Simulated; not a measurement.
# Al: a free sheet, part 2 of 2

What shape and bands does Al as a square sheet take? Methods of the runs shown: LAPW, norm-conserving and crystal datasets. Companion runs by PAW are cited. Its runs: the reference run (LAPW, norm-conserving and crystal datasets); cell and atoms relaxed in the plane (LAPW); field of 0.1 V/Å along the normal (LAPW); plane scaled by 0.97 (LAPW).

DFT PBE; a cell built from a prototype (square sheet), not taken from measurement. «Crystal datasets» are all-electron PAW datasets made for this crystal. The steps go on from the part before.

## 4. The relaxed sheet, norm-conserving

File input.yaml:

```yaml
crystal:
  lattice:
    - [2.6488146803, 0.0, 0.0]
    - [0.0, 2.6488146803, 0.0]
    - [0.0, 0.0, 16.0]
  atoms:
    - { symbol: Al, position: [0.0, 0.0, 0.5] }
kpoints:
  mp_grid: { grid: [15, 15, 1] }
scf:
  occupations: { method: fermi_dirac, width: 0.03 }
hamiltonian:
  xc: pbe
  pseudopotentials: { kind: nc }
output:
  forces: true
  stress: true
  eigenvalues: true
efield:
  axis: 3
  amplitude: 0
  dipole_correction: true
```

Command:

```sh
$ dft run input.yaml --threads 2 --pin off --max-ram 4096MiB --backend cpu --events-out ev --progress --plain --runs-dir out
```

Output, shortened:

```text
[...]
Pseudopotentials: kind: nc
Pseudopotential: Al, nc, valence charge 3, recommended cutoff 544.227725 eV (normal), Al.nc.paw
Functional definition: PBE
[...]
Crystal: 1 atoms, lattice volume = 112.260 Å³
Basis set: ecut = 544.227725 eV, 3189 PW (Γ), exchange–correlation on 48×48×250 points (8 copies of the dense FFT grid, shifted against one another)
Bands: 6, of which v1, the nominal top of the filled ones, is band 2 counted from 1 (1 counted from 0)
Symmetry: 8 space group operations
k-points: 36 of 225
[...]
SCF iter   1: F=—  HF=-166.447123 eV  |F-HF|=—  |Δ(HF+E_count)|=         —  Δρ=1.18e-2  dr2=3.77e-1  ethr=3.10e-3  p=0.000 e·Å  D=2.39e-15 V/Å  ΔV_dip=-0.00 eV  dr2_dipole=3.23e-16  V_vac-E_F(+/−)=5.72/5.72 eV  ⟨swp⟩=8.6  Hψ=2744  notcnv=0
[...]
SCF iter   6: F=-166.315828 eV  HF=-166.315828 eV  |F-HF|=1.36e-8  |Δ(HF+E_count)|=   1.95e-7  Δρ=2.17e-6  dr2=6.42e-9  ethr=3.33e-9  p=0.000 e·Å  D=2.09e-9 V/Å  ΔV_dip=-0.00 eV  dr2_dipole=3.24e-18  V_vac-E_F(+/−)=4.40/4.40 eV  ⟨swp⟩=8.7  Hψ=1340  notcnv=0
[...]
SCF converged after 6 iterations
Free energy (F): -166.315828 eV
[...]
E sigma→0 (E₀):  -166.314172 eV
Entropy (-TS):   -0.003314 eV (-3.314 meV/atom)
Fermi energy:    -2.514039 eV
Dipole field:    D = -0.000000 V/Å  (p = -0.000000 e·Å, saw-weighted, corrected)
Work function:   Φ+ = 4.3980 eV   Φ− = 4.3980 eV
Levels:          The Fermi level and band energies are counted from a zero that moves with the ramp; work functions are not
[...]
--- Forces (eV/Å), atoms counted from 1 ---
  atom   1  Al     0.00000000     0.00000000     0.00000000
[...]
--- Stress (GPa, compression-positive) ---
       -0.016521       0.000000       0.000000
        0.000000      -0.016521       0.000000
        0.000000       0.000000       0.000032
  P = ⅓ Tr σ = -0.0110 GPa (-0.110 kbar)
--- Band table (eV; the first three rows and the last of 36) ---
  k-point 0: bands = ["-10.4225", "-4.0534", "0.5340", "1.7975", "2.1241", "4.2682"]
[...]
```

Wall time 1.4 s (2 threads of Intel Xeon Platinum 8259CL at 2.50GHz (Skylake/Cascade Lake), shared host); peak memory 0.36 GiB.

In short: no gap; work function 4.40 eV.

## 5. The relaxed sheet, crystal datasets

Edit input.yaml of step 4 so:

```diff
@@ -13,3 +13,3 @@
   xc: pbe
-  pseudopotentials: { kind: nc }
+  pseudopotentials: { kind: all_electron, datasets: crystal }
 output:
@@ -18,2 +18,3 @@
   eigenvalues: true
+  efg: { contact_densities: true }
 efield:
```

Command:

```sh
$ dft run input.yaml --threads 2 --pin off --max-ram 4096MiB --backend cpu --events-out ev --progress --plain --runs-dir out
```

Output, shortened:

```text
[...]
band count auto-derived: 7 (N_el = 3.0; filled up to band 2; 6 by the electrons, moments and atoms)
[...]
[... 1 set-up line as earlier in the session ...]
Pseudopotential: Al, paw, valence charge 3, recommended cutoff 100 eV (normal), Koelling and Harmon's equation, gaussian nucleus
[... 1 set-up line as earlier in the session ...]
[...]
Crystal: 1 atoms, lattice volume = 112.260 Å³
Basis set: ecut = 100 eV, 231 PW (Γ), exchange–correlation on 18×18×108 points (8 copies of the dense FFT grid, shifted against one another)
Bands: 7, of which v1, the nominal top of the filled ones, is band 2 counted from 1 (1 counted from 0)
[... 1 set-up line as earlier in the session ...]
k-points: 36 of 225
[...]
Work function:   Φ+ = 4.3937 eV   Φ− = 4.3937 eV
Levels:          The Fermi level and band energies are counted from a zero that moves with the ramp; work functions are not
[...]
  The terms above E_closure are by the made datasets' own strengths, without shells solved beside the bands.
--- Forces (eV/Å), atoms counted from 1 ---
  atom   1  Al    -0.00000000     0.00000000    -0.00000000
[...]
--- Stress (GPa, compression-positive) ---
       -0.014298       0.000000       0.000000
        0.000000      -0.014298       0.000000
        0.000000       0.000000      -0.000029
  P = ⅓ Tr σ = -0.0095 GPa (-0.095 kbar)
--- PAW observables at the nuclei: V_zz in 10²¹ V/m², potentials from the cell's mean, atoms counted from 1 ---
  atom   1  Al V_zz =    +3.687211   η = 0.0000   by run symmetry: allowed
            electrostatic potential = -1217.592246 V   contact ρ = 10097.830910 e/Å³
--- Band table (eV; the first three rows and the last of 36) ---
  k-point 0: bands = ["-10.1410", "-3.7696", "0.8115", "2.0756", "2.4032"]
[...]
```

It took 1.4 s on 2 threads of Intel Xeon Platinum 8259CL at 2.50GHz (Skylake/Cascade Lake), shared host; peak memory 0.31 GiB.

Read from it: no gap; Vzz Al 3.69 (η = 0.00) (10²¹ V/m²); work function 4.39 eV.

## 6. Field of 0.1 V/Å along the normal, LAPW

File input.yaml:

```yaml
crystal:
  lattice:
    - [2.6488146803, 0.0, 0.0]
    - [0.0, 2.6488146803, 0.0]
    - [0.0, 0.0, 16.0]
  atoms:
    - { symbol: Al, position: [0.0, 0.0, 0.5] }
kpoints:
  mp_grid: { grid: [15, 15, 1] }
  band_path:
    path:
      - [0.0, 0.0, 0.0]
      - [0.0, 0.5, 0.0]
      - [0.5, 0.5, 0.0]
      - [0.0, 0.0, 0.0]
      - [0.0, 0.0, 0.5]
      - [0.0, 0.5, 0.5]
      - [0.5, 0.5, 0.5]
      - [0.0, 0.0, 0.5]
      - [0.0, 0.5, 0.0]
    npoints: 8
scf:
  occupations: { method: fermi_dirac, width: 0.03 }
hamiltonian:
  xc: pbe
  pseudopotentials: { kind: all_electron, lapw: { basis_error: 0.001 } }
output:
  forces: true
  stress: true
  eigenvalues: true
efield:
  axis: 3
  amplitude: 0.1
  dipole_correction: true
```

Command:

```sh
$ dft run input.yaml --threads 2 --pin off --max-ram 4096MiB --backend cpu --events-out ev --progress --plain --runs-dir out
```

Output, shortened:

```text
LAPW: plane waves up to 6.621 Å⁻¹, error target 1.0e-3 eV per atom; small_component_spin mean_spin; Al in spheres of 1.324 Å, 11 of its electrons in bands, Dirac shells []
[...]
[... 3 set-up lines as earlier in the session ...]
[...]
Crystal: 1 atoms, lattice volume = 112.260 Å³
Basis set: ecut = 167.02490524866127 eV, 533 PW (Γ), exchange–correlation at level 2
Bands: 10, of which v1, the nominal top of the filled ones, is band 6 counted from 1 (5 counted from 0)
[... 1 set-up line as earlier in the session ...]
k-points: 36 of 225
[...]
SCF iter   1: F=—  HF=-6606.686551 eV  |F-HF|=—  |Δ(HF+E_count)|=         —  Δρ=1.11e-2  dr2=3.79e-1  ethr=3.42e-3  p=0.013 e·Å  D=2.13e-2 V/Å  ΔV_dip=-0.34 eV  dr2_dipole=3.26e-6  V_vac-E_F(+/−)=6.26/5.23 eV  ⟨swp⟩=3.2  Hψ=2498  notcnv=0
[...]
NSCF: frozen V_eff on 65 k-points
[...]
SCF converged after 7 iterations
Free energy (F): -6606.553473 eV
[...]
E sigma→0 (E₀):  -6606.551815 eV
Entropy (-TS):   -0.003317 eV (-3.317 meV/atom)
Fermi energy:    -2.233740 eV
Dipole field:    D = 0.022931 V/Å  (p = 0.014226 e·Å, saw-weighted, corrected)
Work function:   not extracted (applied field tilts the vacuum); planar V_es + V_field profile in the machine report
Levels:          The Fermi level and band energies are counted from a zero that moves with the ramp; work functions are not
[...]
--- Forces (eV/Å), atoms counted from 1 ---
  atom   1  Al    -0.00000000     0.00000000     0.00000766
[...]
--- Stress (GPa, compression-positive) ---
       -0.012208       0.000000      -0.000000
        0.000000      -0.012208       0.000000
       -0.000000       0.000000       0.001017
  P = ⅓ Tr σ = -0.0078 GPa (-0.078 kbar)
--- Band table (eV; the first three rows and the last of 36) ---
  k-point 0: bands = ["-105.5418", "-67.0535", "-66.9685", "-66.9685", "-10.1426", "-3.7713", "0.7893", "1.9996", "2.4506", "4.5104"]
[...]
```

Wall time 4 s (2 threads of Intel Xeon Platinum 8259CL at 2.50GHz (Skylake/Cascade Lake), shared host); peak memory 0.32 GiB.

Read from it: no gap.

## 7. Plane scaled by 0.97, LAPW

Edit input.yaml of step 6 so:

```diff
@@ -2,4 +2,4 @@
   lattice:
-    - [2.6488146803, 0.0, 0.0]
-    - [0.0, 2.6488146803, 0.0]
+    - [2.5693502399, 0.0, 0.0]
+    - [0.0, 2.5693502399, 0.0]
     - [0.0, 0.0, 16.0]
@@ -8,3 +8,3 @@
 kpoints:
-  mp_grid: { grid: [15, 15, 1] }
+  mp_grid: { grid: [16, 16, 1] }
   band_path:
@@ -32,3 +32,3 @@
   axis: 3
-  amplitude: 0.1
+  amplitude: 0
   dipole_correction: true
```

Command:

```sh
$ dft run input.yaml --threads 2 --pin off --max-ram 4096MiB --backend cpu --events-out ev --progress --plain --runs-dir out
```

Output, shortened:

```text
LAPW: plane waves up to 6.936 Å⁻¹, error target 1.0e-3 eV per atom; small_component_spin mean_spin; Al in spheres of 1.285 Å, 11 of its electrons in bands, Dirac shells []
[...]
[... 3 set-up lines as earlier in the session ...]
[...]
Crystal: 1 atoms, lattice volume = 105.625 Å³
Basis set: ecut = 183.28527551754692 eV, 571 PW (Γ), exchange–correlation at level 2
Bands: 10, of which v1, the nominal top of the filled ones, is band 6 counted from 1 (5 counted from 0)
[... 1 set-up line as earlier in the session ...]
k-points: 45 of 256
[...]
SCF iter   1: F=—  HF=-6606.665218 eV  |F-HF|=—  |Δ(HF+E_count)|=         —  Δρ=1.16e-2  dr2=3.88e-1  ethr=3.49e-3  p=-0.000 e·Å  D=-1.31e-16 V/Å  ΔV_dip=0.00 eV  dr2_dipole=1.77e-30  V_vac-E_F(+/−)=5.95/5.95 eV  ⟨swp⟩=2.8  Hψ=3044  notcnv=0
[...]
NSCF: frozen V_eff on 65 k-points
[...]
SCF converged after 6 iterations
Free energy (F): -6606.529191 eV
[...]
E sigma→0 (E₀):  -6606.528207 eV
Entropy (-TS):   -0.001968 eV (-1.968 meV/atom)
Fermi energy:    -2.121722 eV
Dipole field:    D = 0.000000 V/Å  (p = 0.000000 e·Å, saw-weighted, corrected)
Work function:   Φ+ = 4.4122 eV   Φ− = 4.4122 eV
Levels:          The Fermi level and band energies are counted from a zero that moves with the ramp; work functions are not
[...]
--- Forces (eV/Å), atoms counted from 1 ---
  atom   1  Al     0.00000000     0.00000000     0.00000000
[...]
--- Stress (GPa, compression-positive) ---
        1.090875       0.000000      -0.000000
        0.000000       1.090875       0.000000
       -0.000000       0.000000       0.000964
  P = ⅓ Tr σ = 0.7276 GPa (7.276 kbar)
--- Band table (eV; the first three rows and the last of 45) ---
  k-point 0: bands = ["-105.4205", "-66.9219", "-66.8423", "-66.8423", "-10.4765", "-3.9332", "0.8370", "2.1778", "2.5084", "4.6104"]
[...]
```

Wall time 4.8 s (2 threads of Intel Xeon Platinum 8259CL at 2.50GHz (Skylake/Cascade Lake), shared host); peak memory 0.35 GiB.

This run gives: no gap; work function 4.41 eV.

## 8. All runs together

The PAW rows are taken from companion runs at the same settings.

| run | gap (eV) | work function (eV; upper / lower face where they differ) | time |
| --- | --- | --- | --- |
| Relaxed sheet, LAPW | none | 4.39 | 4.8 s |
| Relaxed sheet, norm-conserving | none | 4.40 | 1.4 s |
| Relaxed sheet, crystal datasets | none | 4.39 | 1.4 s |
| Field of 0.1 V/Å along the normal, LAPW | none | – | 4 s |
| Plane scaled by 0.97, LAPW | none | 4.41 | 4.8 s |
| Relaxed sheet, PAW | none | 4.39 | 2.6 s |
| Field of 0.1 V/Å along the normal, PAW | none | – | 2.4 s |
| Plane scaled by 0.97, PAW | none | 4.41 | 2.4 s |

## 9. Summary of results

The summary covers parts 1 to 2.

```
            quantity           value
 lattice a, b (LAPW)  2.649, 2.649 Å
    thickness (LAPW)          0.00 Å
          gap (LAPW)            none
work function (LAPW)         4.39 eV
```

What this shows: The sheet relaxes to a = 2.649 Å and is flat, as a cell of one atom must be (LAPW). With 11 electrons in the bands of a cell, and no spin, a band must be partly filled: it is a metal at this level.
